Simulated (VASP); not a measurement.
# F: free atom by spin multiplicity

F, atom in box, 1 atom in the cell. LDA, fixed spin multiplicity; PAW potentials F (LDA set).

Vacuum (Å): 15.

## Input

INCAR.step1:
```
SYSTEM = F
ALGO     = All            ! electronic algorithm
EDIFF    = 1E-5           ! SCF threshold, eV
ENCUT    = 700            ! plane-wave cutoff, eV
GGA      = CA             ! functional
ISMEAR   = 0              ! smearing method
ISPIN    = 2              ! spin polarisation
ISYM     = 0            
LASPH    = .True.         ! aspherical terms in the spheres
LCHARG   = .False.        ! write CHGCAR
LMAXMIX  = 4              ! l up to which the mixer works
LORBIT   = 11             ! projections on sites
LREAL    = .False.        ! projectors in reciprocal space
LWAVE    = .False.        ! write WAVECAR
MAGMOM   = 1              ! initial moments
NBANDS   = 14             ! bands
NELM     = 70             ! most SCF steps
NUPDOWN  = 1              ! fixed moment
PREC     = Accurate       ! precision mode
SIGMA    = 0.002          ! smearing width, eV
VOSKOWN  = 1             
```

INCAR.step2, as INCAR.step1 but for:
```
- MAGMOM = 1
- NUPDOWN = 1
+ MAGMOM = 3
+ NUPDOWN = 3
```

INCAR.step3 changes the same tags again: MAGMOM = 5; NUPDOWN = 5.

KPOINTS:
```
k-points
0
Gamma
  1 1 1
```

POSCAR:
```
F
1.0
   15.0000000000      0.0000000000      0.0000000000
    0.0000000000     15.3000000000      0.0000000000
    0.0000000000      0.0000000000     15.6000000000
F
1
Direct
    0.5000000000      0.5000000000      0.5000000000
```

Commands (each step's output is kept before the next begins):
```
cat potpaw_LDA.64/F/POTCAR > POTCAR
cp INCAR.step1 INCAR
mpirun -np 4 vasp_gam > vasp.out
rm WAVECAR CHG
cp INCAR.step2 INCAR
mpirun -np 4 vasp_gam > vasp.out
rm WAVECAR CHG
cp INCAR.step3 INCAR
mpirun -np 4 vasp_gam > vasp.out
```

## Result

- Unpaired electrons plus one, at the lowest energy: 2
- Energy of the lowest multiplicity (eV, against VASP's reference atom): -0.40

Energy by multiplicity:

| Unpaired electrons plus one | Energy (eV) | Whole occupations |
|---|---|---|
| 2 | 0.000 | no |
| 4 | 13.018 | yes |
| 6 | 35.095 | yes |

Limits: Fractional occupations mean that levels of one energy share electrons, so the energy isn't that of a single atomic state; A fixed number of unpaired electrons doesn't make a pure spin state.

VASP 6.6.1 took 394 s on 4 cores (Intel Xeon Platinum 8488C (Sapphire Rapids)), a shared host.
